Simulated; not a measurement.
Theory: DFT PBE, scalar-relativistic, plane waves, PAW, and for the lanthanide a 4f-in-core norm-conserving potential. Settings: cutoff 690 eV, Γ-centred meshes spaced at most about 0.3 Å⁻¹, and about 0.25 Å⁻¹ or finer for metals (2π included), Gaussian smearing. No spin polarisation.

These are static total energies at zero pressure.

Problem. Order these relaxed structures of LiTmH₄ by energy, lowest first, with the energy over the lowest of them.
1.

```
Li Tm H
1.0
     3.55639    0.00000    0.00000
     0.00000    3.55639    0.00000
     0.00000    0.00000    4.91793
Li Tm H
1 1 4
Direct
  0.00000 0.00000 0.00000
  0.50000 0.50000 0.50000
  0.50000 0.00000 0.74895
  0.00000 0.50000 0.25105
  0.50000 0.00000 0.25105
  0.00000 0.50000 0.74895
```

2.

```
Li Tm H
1.0
     2.70033   -3.24432    0.00000
     2.70033    3.24432    0.00000
     0.00000    0.00000    3.61589
Li Tm H
1 1 4
Direct
  0.50000 0.50000 0.50000
  0.00000 0.00000 0.00000
  0.66916 0.33084 0.00000
  0.19324 0.19324 0.50000
  0.80676 0.80676 0.50000
  0.33084 0.66916 0.00000
```

3.

```
Li Tm H
1.0
     1.71753    0.99162    5.27449
    -1.71753    0.99162    5.27449
     0.00000   -1.98323    5.27449
Li Tm H
1 1 4
Cartesian
  0.0000 0.0000 7.9117
  0.0000 0.0000 0.0000
  0.0000 0.0000 9.9053
  0.0000 0.0000 5.9182
  0.0000 0.0000 12.1836
  0.0000 0.0000 3.6398
```

4.

```
Li Tm H
1.0
     3.43573    0.00000    0.00000
     0.00000    5.69207    0.00000
     0.00000    0.00000    6.06504
Li Tm H
2 2 8
Direct
  0.00000 0.50447 0.07265
  0.50000 0.49554 0.57265
  0.00000 0.96221 0.72474
  0.50000 0.03779 0.22474
  0.50000 0.19145 0.68362
  0.00000 0.12740 0.41609
  0.50000 0.83556 0.52491
  0.00000 0.80855 0.18362
  0.50000 0.87260 0.91609
  0.50000 0.41331 0.23301
  0.00000 0.58669 0.73301
  0.00000 0.16444 0.02491
```

Solution. 4 (0 meV/atom), 1 (129 meV/atom), 3 (145 meV/atom), 2 (210 meV/atom). Forms: cell 4 Pmn2_1; cell 1 P4/mmm; cell 3 R-3m; cell 2 Cmmm. Counting H atoms around Li and Tm (those within 1.25 times the shortest such distance or 1.15 times the sum of covalent radii, 1.27 where that leaves under three; a plus sign parts nearer from farther groups): cell 4 has Li 5, Tm 9; cell 1 has Li 8, Tm 8; cell 3 has Li 2+6, Tm 6+6; cell 2 has Li 2, Tm 6. Origin: cell 1, cell 2 and cell 3, invented; cell 4, invented, then shaken at random and relaxed again.

The k mesh leaves some 4 meV/atom of noise in the energy of each metallic cell. With hydrogen, zero-point motion can shift such differences by 10 meV/atom or more. Cells relaxed within their symmetry can be saddle points. Some structure types and database cells were kept out of the candidates from the start, so a known form may be missing.

The lanthanide is trivalent by construction, without f bands, f moments or other valences.
